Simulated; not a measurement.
These are results of DFT PBE, scalar-relativistic, plane waves, PAW, not measurements. Settings: cutoff 420 eV, Γ-centred meshes spaced at most about 0.3 Å⁻¹, and about 0.25 Å⁻¹ or finer for metals (2π included), Gaussian smearing. Spin is collinear in cells that carry moments; the others ran without spin or lost their moments.

All energies are static (0 K, no zero-point motion).

Compare these two cells of CuNi2O3, each relaxed at this level.

A. (no moments)

```yaml
crystal:
  lattice:
    - [2.95113, 0.00000, 0.00000]
    - [-1.47556, 2.55575, 0.00000]
    - [0.00000, 0.00000, 7.35878]
  atoms:
    - { symbol: Cu, position: [0.00000, 0.00000, 0.00000] }
    - { symbol: Ni, position: [0.33333, 0.66667, 0.66507] }
    - { symbol: Ni, position: [0.66667, 0.33333, 0.33493] }
    - { symbol: O, position: [0.00000, 0.00000, 0.50000] }
    - { symbol: O, position: [0.33333, 0.66667, 0.18828] }
    - { symbol: O, position: [0.66667, 0.33333, 0.81172] }
```

B. (parallel moments up to 1.2 μB)

```yaml
crystal:
  lattice:
    - [2.81948, 0.00000, 0.00000]
    - [0.00000, 2.81948, 0.00000]
    - [0.00000, 0.00000, 7.88188]
  atoms:
    - { symbol: Cu, position: [0.00000, 0.00000, 0.00000] }
    - { symbol: Ni, position: [0.00000, 0.50000, 0.64360] }
    - { symbol: Ni, position: [0.50000, 0.00000, 0.35640] }
    - { symbol: O, position: [0.50000, 0.50000, 0.00000] }
    - { symbol: O, position: [0.00000, 0.50000, 0.37299] }
    - { symbol: O, position: [0.50000, 0.00000, 0.62701] }
```

Question: Which would you expect to be lower, and how large is the difference?

Answer: A is lower, by 28 meV/atom. A has Cu and Ni ordered on rock salt sites, space group P-3m1 (No. 164), 9.3 Å³/atom and no gap on its mesh; B has space group P-4m2 (No. 115), 10.4 Å³/atom and no gap. Counting O atoms around Cu and Ni (those within 1.25 times the shortest such distance or 1.15 times the sum of covalent radii, 1.27 where that leaves under three), A has Cu 6, Ni 6 and B has Cu 4, Ni 5. Their magnetic states differ too. The denser one is the lower, and pressure would at first widen the difference. Both come from invented guesses. The lowest form computed isn't among them: it has Ni and Cu ordered on rock salt sites, space group Immm (No. 71), 9.4 Å³/atom and lies 49 meV/atom below the best shown.

The k mesh leaves some 4 meV/atom of noise in the energy of each metallic cell. In such compounds of Cu and Ni a zero gap at this level may well be an artefact, since no Hubbard U is applied. In P-3m1 an odd number of electrons in the primitive cell allows no gap without spin; a larger cell or a magnetic state could open one. The magnetic state reached may not be the lowest. Cells relaxed within their symmetry can be saddle points. Some candidate types were left out of the draw beforehand, so a known form may be missing.
